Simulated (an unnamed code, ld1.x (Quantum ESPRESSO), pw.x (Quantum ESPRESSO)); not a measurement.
**Equation-of-state test of one ultrasoft potential (carbon)**

carbon (C), ultrasoft, made with ld1.x (Quantum ESPRESSO) 7.5 (LDA (PW92), scalar-relativistic). Core [He], reference 2s2 2p2. Waves: 2s (bound): rcut 0.70, rcutus 0.90 bohr; 2s channel at 4.1 Ry: rcut 0.70, rcutus 0.90 bohr; 2p (bound): rcut 1.60, rcutus 2.10 bohr; 2p channel at 1.95 Ry: rcut 1.60, rcutus 2.10 bohr; 3d channel at 0.35 Ry: rcut 2.20, rcutus 2.40 bohr; 3d channel at 0.9 Ry: rcut 2.20, rcutus 2.40 bohr. Local part: all-electron potential smoothed inside 1.30 bohr (lloc = -2). Core correction: none. Augmentation charge: PSQ, radius 0.65 bohr.

Atomic tests: cutoffs needed: 40 Ry and 55 Ry (the cutoffs (Ry, on a coarse ladder) from which the occupation-weighted sum of valence levels, in a spherical-Bessel basis at the reference potential, stays within 10 and 1 mRy of its value at 400 Ry); ghost test: no extra level below or beside the all-electron valence levels (s, p, d, f tested) (spherical-Bessel basis up to 400 Ry, 20 bohr box); largest excitation error: +289 meV (all-electron minus pseudo) for 2s1 2p0, out of 7 test configurations.

Crystal test: sc C in pw.x 7.5, no spin, 18³ k-points, Fermi–Dirac smearing 0.01 Ry, cutoffs 70/900 Ry. The reference is all-electron LAPW (unnamed code) with the same functional, mesh and smearing; V0 and B0 come from Birch–Murnaghan fits to the pressures at five volumes. Errors are pseudo minus all-electron; Δ is the rms difference of the E(V) curves that follow from these fits, minima aligned, over ±6 % about the mean V0. Mesh and smearing are coarse, so the numbers serve the comparison and aren't converged zero-temperature values; the lattice is a test structure that the element need not adopt.

All-electron: a0 = 1.751 Å (V0 = 5.37 Å³/atom), B0 = 355.9 GPa.

How far does the potential miss the all-electron equation of state?

mean pressure error (GPa): -5.46; a0 (Å): 1.739; a0 error (%): -0.68; B0 error (%): +11.3; Δ (meV/atom): 7.7. The largest radius (2.40 bohr) exceeds half the bond length (1.64 bohr), so the spheres overlap, which is one possible source of error among others. This is a poor potential for the solid.

```
V (Å³/atom)  P all-electron (GPa)  P pseudo (GPa)
      4.942                 34.22           33.01
      5.072                 22.37           17.90
      5.202                 11.87            3.60
      5.332                  2.47           -4.38
      5.462                 -5.98          -12.50
```

At the middle volume, how do free energy and pressure move when the wave cutoff is lowered (ecutrho held at 900 Ry)?

```csv
cutoff (Ry),shift of F (meV/atom),shift of P (GPa)
32,+234.4,-23.29
42,+46.6,-8.55
56,+2.2,-0.56
```

The run at the middle volume (220 k-points, 15 iterations) took about 19 s on one core of a shared host (Neoverse-V1, 32 threads, 247 GiB, load 16).
